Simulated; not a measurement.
**Where the states of CuSe lie**

```
CELL_PARAMETERS angstrom
3.81273 0.00000 0.00000
-1.90637 3.30192 0.00000
0.00000 0.00000 6.60280
ATOMIC_POSITIONS crystal
Cu 0.33333 0.66667 0.00801
Cu 0.66667 0.33333 0.50801
Se 0.33333 0.66667 0.36799
Se 0.66667 0.33333 0.86799
```

The structure comes from a relaxation in the same program, started in the wurtzite type, and has space group P6_3mc. Whether it is a known phase or the ground state wasn't checked.

Level of theory: DFT, PBE, all-electron LAPW, scalar-relativistic.

The runs use a Γ-centred 10×10×5 k mesh, Fermi–Dirac smearing of 0.08 eV, basis error target 1 meV/atom, no spin polarisation.

States per eV and cell, averaged over 0.4 eV, from -5.4 to 4.0 eV, with energies (bin centres) from the Fermi level; empty bins are left out. The partial columns, the largest 4 alone, are projections on Löwdin-orthogonalised atomic shells (those that the program's projection atoms carry: the occupied ones and, for some elements, an empty d or f shell; other empty shells have no column), summed over atoms of an element. Weights on diffuse s and p shells depend on that basis and aren't pure angular character.

```
E (eV)  total  Cu 3d  Se 4p  Cu 4s  Se 4s
  -5.3   0.03   0.00   0.02   0.01   0.00
  -4.9   4.48   0.53   3.04   0.82   0.05
  -4.5   4.32   0.86   2.68   0.67   0.07
  -4.1   1.93   0.81   0.99   0.09   0.02
  -3.7  11.09   6.03   4.85   0.12   0.01
  -3.3   8.15   5.02   3.02   0.05   0.00
  -2.5  15.94  15.68   0.11   0.09   0.01
  -2.1   9.95   9.18   0.41   0.13   0.15
  -1.7   4.03   2.96   0.80   0.08   0.11
  -1.3   4.19   2.35   1.59   0.07   0.08
  -0.9   3.58   1.65   1.71   0.05   0.07
  -0.5   4.77   1.87   2.66   0.04   0.04
  -0.1   3.53   1.24   2.12   0.03   0.03
   0.3   2.45   0.77   1.58   0.01   0.01
   0.7   1.20   0.35   0.81   0.00   0.00
   1.1   0.36   0.10   0.26   0.00   0.00
   3.1   0.02   0.00   0.00   0.01   0.01
   3.5   0.08   0.00   0.01   0.05   0.02
   3.9   0.53   0.01   0.07   0.22   0.05
```

Question: Where is the centre of the filled Cu 3d states between -14 eV and the top of the filled states?

Answer: -2.49 eV from the Fermi level.

Cost: the run behind this (4 atoms in its input) took 3.1 min of wall time on one thread of Arm Neoverse V2, with a peak memory of 0.57 GiB. The command was `dft run input.yaml --threads 1 --pin off --max-ram 3072MiB --backend cpu --events-out ev --progress --plain --runs-dir out`. The host was shared, so the time is rough. The program was a development build.
